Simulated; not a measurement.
# How the conductance of W/SiC/W changes with thickness, part 2 of 7

How fast does the current through W/SiC/W fall with each added layer? Both electrodes are W bcc(001); the barrier is SiC zinc blende(001) (C and C faces). In the first transport cell, after relaxation, the nearest pair of electrode and barrier is W–C at 2.39 Å, at a slant, at the lower face and W–C at 2.39 Å, at a slant, at the upper one. All share a net of side 3.134 Å, which strains the lower electrode by -1.1 % and the barrier by +1.2 %, against typed lattice constants near PBE's. The first steps treat the bulk electrodes alone.

PBE DFT, plane waves, PAW files (the session's first sound run).

So far: Starting point; The strained electrode.

## Step 3: Relaxation

System of this step: W/SiC/W. The cell holds 17 atoms: 8 W, 5 C and 4 Si. Its edges and angles: a = 3.134 Å, b = 3.134 Å, c = 36.473 Å, α = 90.0°, β = 90.0°, γ = 90.0°. Vacuum lies along c.

The starting distances are typed guesses, too rough for a quantity that is exponential in distance. A short slab in vacuum serves: only the barrier and the layers next to it are taken over, and later cells can add or drop layers in the barrier's middle. The dipole correction removes the field that unlike faces would set up across the vacuum.

File input.yaml:

```yaml
crystal:
  lattice:
    - [3.134, 0.0, 0.0]
    - [0.0, 3.134, 0.0]
    - [0.0, 0.0, 36.4725965737]
  atoms:
    - { symbol: W, position: [0.5, 0.5, 0.2193427601] }
    - { symbol: W, position: [0.0, 0.0, 0.2631455093] }
    - { symbol: W, position: [0.5, 0.5, 0.3069482585] }
    - { symbol: W, position: [0.0, 0.0, 0.3507510077] }
    - { symbol: C, position: [0.5, 0.5, 0.3809106372] }
    - { symbol: Si, position: [0.5, 0.0, 0.4106829779] }
    - { symbol: C, position: [0.0, 0.0, 0.4404553186] }
    - { symbol: Si, position: [0.0, 0.5, 0.4702276593] }
    - { symbol: C, position: [0.5, 0.5, 0.5] }
    - { symbol: Si, position: [0.5, 0.0, 0.5297723407] }
    - { symbol: C, position: [0.0, 0.0, 0.5595446814] }
    - { symbol: Si, position: [0.0, 0.5, 0.5893170221] }
    - { symbol: C, position: [0.5, 0.5, 0.6190893628] }
    - { symbol: W, position: [0.0, 0.0, 0.6492489923] }
    - { symbol: W, position: [0.5, 0.5, 0.6930517415] }
    - { symbol: W, position: [0.0, 0.0, 0.7368544907] }
    - { symbol: W, position: [0.5, 0.5, 0.7806572399] }
kpoints:
  mp_grid: { grid: [8, 8, 1] }
scf:
  occupations: { method: fermi_dirac, width: 0.1 }
  max_iter: 150
hamiltonian:
  xc: pbe
efield:
  axis: 3
  dipole_correction: true
relax:
  f_tol: 0.04
  max_steps: 60
output:
  forces: true
```

On the command line:

```console
$ dft run input.yaml --threads 4 --pin off --max-ram 12288MiB --backend cpu --events-out ev --progress --plain --runs-dir out
```

Numbers of over 12 decimals in the logs are rounded to 6 here.

Log:

```text
[...]
Crystal: 17 atoms, lattice volume = 358.232 Å³
Basis set: ecut = 420 eV, 7065 PW (Γ), exchange–correlation on 48×48×500 points (8 copies of the dense FFT grid, shifted against one another)
Bands: 91, of which v1, the nominal top of the filled ones, is band 74 counted from 1 (73 counted from 0)
Symmetry: 4 space group operations
k-points: 25 of 64
[...]
SCF iter   1: F=—  HF=-86868.321739 eV  |F-HF|=—  |Δ(HF+E_count)|=         —  Δρ=7.43e-3  dr2=1.67e0  ethr=1.77e-3  p=-0.000 e·Å  D=-4.44e-14 V/Å  ΔV_dip=0.00 eV  dr2_dipole=5.00e-7  V_vac-E_F(+/−)=4.19/4.18 eV  ⟨swp⟩=8.5  Hψ=11398  notcnv=0
efield: sawtooth ramp at fractional position 0.9500 (placed from the atoms, in the widest stretch of the axis that holds none; the zero of the levels goes with the place), width 0.1000; the density the first Hamiltonian is built on has a dipole p = -0.000 e·Å; the dipole correction subtracts the counter field D = -4.44e-14 V/Å, which shifts the + side's vacuum level by +0.00 eV against the − side's; the planar-averaged density in the ramp window peaks in size at 1.1e-4 e/Å³
[...]
SCF iter   2: F=—  HF=-86868.254056 eV  |F-HF|=—  |Δ(HF+E_count)|=   6.77e-2  Δρ=3.01e-3  dr2=2.56e-1  ethr=1.13e-3  p=0.000 e·Å  D=3.25e-8 V/Å  ΔV_dip=-0.00 eV  dr2_dipole=1.04e-6  V_vac-E_F(+/−)=4.17/4.17 eV  ⟨swp⟩=2.3  Hψ=3039  notcnv=0  defer=2
[...]
SCF iter   6: F=-86868.247607 eV  HF=-86868.247610 eV  |F-HF|=3.07e-6  |Δ(HF+E_count)|=   9.44e-6  Δρ=2.34e-5  dr2=4.66e-6  ethr=2.70e-8  p=0.000 e·Å  D=2.34e-7 V/Å  ΔV_dip=-0.00 eV  dr2_dipole=2.85e-10  V_vac-E_F(+/−)=4.17/4.17 eV  ⟨swp⟩=5.5  Hψ=8619  notcnv=0
WARN: efield: at this solve's end the planar-averaged density reaches 1.12e-5 e/Å³ inside the ramp window [0.9226, 0.0774] (bound 1e-5 e/Å³), and -1.85e-6 e/Å³ on another of its planes; the window's nearer edge stands 5.18 Å from this solve's nearest atom along the axis. Its work functions, free energy, forces, stress, dipole, levels and responses can be off, and this figure does not tell by how much. A short vacuum, a low `basis.ecutwfc` or `basis.ecutrho_ratio` and negative occupations (`scf.occupations.method`) can put density there. See the manual's quickstart, § The vacuum guard
SCF 1 converged in 6 iterations: F = -86868.247607 eV  dr2 = 4.66e-6
[...]
relax step   1: F+E_penalty+E_count = -86868.24760683 eV  Δ(F+E_penalty+E_count) = +0.000e0 eV  max|allowed force component| = 1.780e0 eV/Å  Δτ_max = 0.0000 Å  (6 SCF iters, dr2 threshold 4.00e-5 eV, accepted)
[...]
SCF iter   1: F=—  HF=-86868.737066 eV  |F-HF|=—  |Δ(HF+E_count)|=         —  Δρ=1.36e-2  dr2=3.88e0  ethr=2.46e-3  p=0.000 e·Å  D=2.34e-7 V/Å  ΔV_dip=-0.00 eV  dr2_dipole=8.19e-11  V_vac-E_F(+/−)=4.20/4.20 eV  ⟨swp⟩=1.0  Hψ=8724  notcnv=0  defer=2
efield: sawtooth ramp at fractional position 0.9500 (handed on by an earlier solve), width 0.1000; the density the first Hamiltonian is built on has a dipole p = 0.000 e·Å; the dipole correction subtracts the counter field D = 2.34e-7 V/Å, which shifts the + side's vacuum level by -0.00 eV against the − side's; the planar-averaged density in the ramp window peaks in size at 9.8e-6 e/Å³
[...]
SCF iter   2: F=—  HF=-86868.642111 eV  |F-HF|=—  |Δ(HF+E_count)|=   9.50e-2  Δρ=7.08e-3  dr2=9.96e-1  ethr=2.46e-3  p=0.000 e·Å  D=1.52e-7 V/Å  ΔV_dip=-0.00 eV  dr2_dipole=4.95e-9  V_vac-E_F(+/−)=3.90/3.90 eV  ⟨swp⟩=3.2  Hψ=4616  notcnv=0  defer=2
[...]
SCF iter   6: F=-86868.539985 eV  HF=-86868.539997 eV  |F-HF|=1.14e-5  |Δ(HF+E_count)|=   3.68e-5  Δρ=4.98e-5  dr2=2.58e-5  ethr=6.76e-8  p=-0.000 e·Å  D=-2.01e-8 V/Å  ΔV_dip=0.00 eV  dr2_dipole=8.28e-13  V_vac-E_F(+/−)=4.05/4.05 eV  ⟨swp⟩=3.6  Hψ=9224  notcnv=0
SCF 2 converged in 6 iterations: F = -86868.539985 eV  dr2 = 2.58e-5
[...]
relax step   2: F+E_penalty+E_count = -86868.53998539 eV  Δ(F+E_penalty+E_count) = -2.924e-1 eV  max|allowed force component| = 1.770e0 eV/Å  Δτ_max = 0.1965 Å  (6 SCF iters, dr2 threshold 1.00e-4 eV, accepted)
[...]
SCF iter   6: F=-86868.822882 eV  HF=-86868.822892 eV  |F-HF|=9.53e-6  |Δ(HF+E_count)|=   9.87e-6  Δρ=3.22e-5  dr2=1.32e-5  ethr=6.76e-8  p=0.000 e·Å  D=1.73e-7 V/Å  ΔV_dip=-0.00 eV  dr2_dipole=7.14e-11  V_vac-E_F(+/−)=4.07/4.07 eV  ⟨swp⟩=3.6  Hψ=8912  notcnv=0
SCF 3 converged in 6 iterations: F = -86868.822882 eV  dr2 = 1.32e-5
relax step   3: F+E_penalty+E_count = -86868.82288201 eV  Δ(F+E_penalty+E_count) = -2.829e-1 eV  max|allowed force component| = 5.088e-1 eV/Å  Δτ_max = 0.1123 Å  (6 SCF iters, dr2 threshold 1.00e-4 eV, accepted)
[...]
relax step   4: F+E_penalty+E_count = -86868.85425046 eV  Δ(F+E_penalty+E_count) = -3.137e-2 eV  max|allowed force component| = 2.281e-1 eV/Å  Δτ_max = 0.0811 Å  (6 SCF iters, dr2 threshold 2.14e-5 eV, accepted)
[...]
relax step   5: F+E_penalty+E_count = -86868.86342099 eV  Δ(F+E_penalty+E_count) = -9.171e-3 eV  max|allowed force component| = 5.551e-2 eV/Å  Δτ_max = 0.0148 Å  (6 SCF iters, dr2 threshold 4.30e-6 eV, accepted)
SCF iter   1: F=—  HF=-86868.863328 eV  |F-HF|=—  |Δ(HF+E_count)|=         —  Δρ=4.66e-4  dr2=1.17e-2  ethr=4.60e-5  p=-0.000 e·Å  D=-1.30e-8 V/Å  ΔV_dip=0.00 eV  dr2_dipole=1.36e-10  V_vac-E_F(+/−)=4.07/4.07 eV  ⟨swp⟩=1.8  Hψ=3080  notcnv=0
[...]
SCF iter   6: F=-86868.863689 eV  HF=-86868.863690 eV  |F-HF|=2.20e-8  |Δ(HF+E_count)|=   4.87e-8  Δρ=2.25e-6  dr2=5.09e-8  ethr=6.76e-11  p=-0.000 e·Å  D=-5.93e-9 V/Å  ΔV_dip=0.00 eV  dr2_dipole=1.46e-13  V_vac-E_F(+/−)=4.07/4.07 eV  ⟨swp⟩=6.0  Hψ=9265  notcnv=0
SCF 6 converged in 6 iterations: F = -86868.863689 eV  dr2 = 5.09e-8
relax step   6: F+E_penalty+E_count = -86868.86368949 eV  Δ(F+E_penalty+E_count) = -2.685e-4 eV  max|allowed force component| = 7.403e-3 eV/Å  Δτ_max = 0.0049 Å  (6 SCF iters, accepted)
SCF converged after 6 iterations
Free energy (F): -86868.863689 eV
[...]
Internal energy: -86868.590980 eV  (E = F + TS)
E sigma→0 (E₀):  -86868.727335 eV
Entropy (-TS):   -0.272710 eV (-16.042 meV/atom)
Fermi energy:    9.277798 eV
Dipole field:    D = -0.000000 V/Å  (p = -0.000001 e·Å, saw-weighted, corrected)
Work function:   Φ+ = 4.0719 eV   Φ− = 4.0719 eV
Levels:          The Fermi level and band energies are counted from a zero that moves with the ramp; work functions are not
[...]
--- Forces (eV/Å), atoms counted from 1 ---
  atom   1  W      0.00000000     0.00000000     0.00134317
  atom   2  W      0.00000000     0.00000000    -0.00045281
  atom   3  W      0.00000000     0.00000000    -0.00377151
  atom   4  W      0.00000000     0.00000000    -0.00201585
  atom   5  C      0.00000000     0.00000000    -0.00566528
  atom   6  Si     0.00000000     0.00000000     0.00607992
  atom   7  C      0.00000000     0.00000000     0.00740310
  atom   8  Si     0.00000000     0.00000000    -0.00078044
  atom   9  C      0.00000000     0.00000000    -0.00000684
  atom  10  Si     0.00000000     0.00000000     0.00078024
  atom  11  C      0.00000000     0.00000000    -0.00739898
  atom  12  Si     0.00000000     0.00000000    -0.00607942
  atom  13  C      0.00000000     0.00000000     0.00566500
  atom  14  W      0.00000000     0.00000000     0.00201518
  atom  15  W      0.00000000     0.00000000     0.00376818
  atom  16  W      0.00000000     0.00000000     0.00045639
  atom  17  W      0.00000000     0.00000000    -0.00134022
  max |Σ_I F_I| component: 1.70e-7 eV/Å
--- Relaxed structure (6 steps of the walk, 6 accepted, 0 SCFs on fresh bases) ---
  F+E_penalty+E_count = -86868.86368949 eV   max|allowed force component| = 7.403e-3 eV/Å
  atoms:
    - { symbol: W, position: [0.5, 0.5, 0.223164] }
    - { symbol: W, position: [0.0, 0.0, 0.262311] }
    - { symbol: W, position: [0.5, 0.5, 0.306725] }
    - { symbol: W, position: [0.0, 0.0, 0.350868] }
    - { symbol: C, position: [0.5, 0.5, 0.375664] }
    - { symbol: Si, position: [0.5, 0.0, 0.409970] }
    - { symbol: C, position: [0.0, 0.0, 0.440669] }
    - { symbol: Si, position: [0.0, 0.5, 0.470660] }
    - { symbol: C, position: [0.5, 0.5, 0.500000] }
    - { symbol: Si, position: [0.5, 0.0, 0.529340] }
    - { symbol: C, position: [0.0, 0.0, 0.559331] }
    - { symbol: Si, position: [0.0, 0.5, 0.590030] }
    - { symbol: C, position: [0.5, 0.5, 0.624336] }
    - { symbol: W, position: [0.0, 0.0, 0.649132] }
    - { symbol: W, position: [0.5, 0.5, 0.693275] }
    - { symbol: W, position: [0.0, 0.0, 0.737689] }
    - { symbol: W, position: [0.5, 0.5, 0.776836] }
```

Wall time 83 s (4 threads of Arm Neoverse V2, shared host); peak memory 1.3 GiB; 5.4 min of CPU time.

Relaxation path:

| step | energy less that of the first step (eV) | largest force component (eV/Å) |
| --- | --- | --- |
| 1 | 0.0000 | 1.7802 |
| 2 | -0.2924 | 1.7700 |
| 3 | -0.5753 | 0.5088 |
| 4 | -0.6066 | 0.2281 |
| 5 | -0.6158 | 0.0555 |
| 6 | -0.6161 | 0.0074 |

The run keeps the 4 symmetry operations that it works with, so distortions that break them were not tested.

The atoms that moved most (Å):

| atom | dx | dy | dz | length |
| --- | --- | --- | --- | --- |
| C5 | 0.000 | 0.000 | -0.191 | 0.191 |
| C13 | 0.000 | 0.000 | 0.191 | 0.191 |
| W17 | 0.000 | 0.000 | -0.139 | 0.139 |
| W1 | 0.000 | 0.000 | 0.139 | 0.139 |
| W2 | 0.000 | 0.000 | -0.030 | 0.030 |
| W16 | 0.000 | 0.000 | 0.030 | 0.030 |
| Si12 | 0.000 | 0.000 | 0.026 | 0.026 |
| Si6 | 0.000 | 0.000 | -0.026 | 0.026 |

The relaxed structure:

```cif
data_structure
_symmetry_space_group_name_H-M 'P 1'
_symmetry_Int_Tables_number 1
_cell_length_a 3.1340
_cell_length_b 3.1340
_cell_length_c 36.4726
_cell_angle_alpha 90.000
_cell_angle_beta 90.000
_cell_angle_gamma 90.000
_cell_volume 358.23
loop_
_atom_site_label
_atom_site_type_symbol
_atom_site_fract_x
_atom_site_fract_y
_atom_site_fract_z
_atom_site_occupancy
W1 W 0.50000 0.50000 0.22316 1
W2 W 0.00000 0.00000 0.26231 1
W3 W 0.50000 0.50000 0.30672 1
W4 W 0.00000 0.00000 0.35087 1
C5 C 0.50000 0.50000 0.37566 1
Si6 Si 0.50000 0.00000 0.40997 1
C7 C 0.00000 0.00000 0.44067 1
Si8 Si 0.00000 0.50000 0.47066 1
C9 C 0.50000 0.50000 0.50000 1
Si10 Si 0.50000 0.00000 0.52934 1
C11 C 0.00000 0.00000 0.55933 1
Si12 Si 0.00000 0.50000 0.59003 1
C13 C 0.50000 0.50000 0.62434 1
W14 W 0.00000 0.00000 0.64913 1
W15 W 0.50000 0.50000 0.69328 1
W16 W 0.00000 0.00000 0.73769 1
W17 W 0.50000 0.50000 0.77684 1
```

This step gave:

```yaml
free_energy: -86868.8637 eV
fermi_energy: 9.278 eV
```

The largest force component on a free atom ends at 0.0074 eV/Å. At one or more of this run's solves the program warned of density in the dipole ramp over its bound, where dipole, forces and levels can be off.

[end of part 2 of 7]

[Logs are printed without paths, hosts, clocks, repeated set-up lines and the standing remarks that a program may print on its own settings, such as how far it seeks lower states.]

[Hosts, paths, dates, database ids (printed as entryN), source tags and the programs' standing remarks are cut or masked in the printed files.]
